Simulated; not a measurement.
## ZnCd$_{5}$Se$_{6}$ (P-4m2) at 2 levels of theory

One geometry, relaxed with PBE; plane waves with PAW potentials, scalar-relativistic. No spin polarisation. Gaps are the least over mesh and band path; pressure is positive in compression.

```
CELL_PARAMETERS angstrom
4.31545 0.00000 0.00000
0.00000 4.31545 0.00000
0.00000 0.00000 18.44432
ATOMIC_POSITIONS crystal
Zn 0.00000 0.00000 0.00000
Cd 0.00000 0.00000 0.67135
Cd 0.50000 0.50000 0.84268
Cd 0.50000 0.50000 0.15732
Cd 0.00000 0.00000 0.32865
Cd 0.50000 0.50000 0.50000
Se 0.50000 0.00000 0.75702
Se 0.00000 0.50000 0.92870
Se 0.50000 0.00000 0.07130
Se 0.00000 0.50000 0.24298
Se 0.50000 0.00000 0.41433
Se 0.00000 0.50000 0.58567
```

| level | cutoff (eV) | k mesh | gap (eV) | pressure (GPa) |
| --- | --- | --- | --- | --- |
| PBE | 420 | 8×8×2 | 0.54 | 0.0 |

Q: What comes out on the same cell with PBEsol?

A:
| level | cutoff (eV) | k mesh | gap (eV) | pressure (GPa) |
| --- | --- | --- | --- | --- |
| PBEsol | 420 | 8×8×2 | 0.42 | -2.6 |

It was reached by relaxing an invented guess, and it needn't be the stable form of this composition.

Wall-clock times with 12 atoms in the input, where recorded: PBE cell relaxation, 5 min; PBEsol single point, 5.8 min; PBE single point, 6.1 min. They ran on one thread of Intel Xeon 6975P-C (Granite Rapids). This isn't a like-for-like benchmark. The hosts were shared, so the times are rough. The program was a development build.
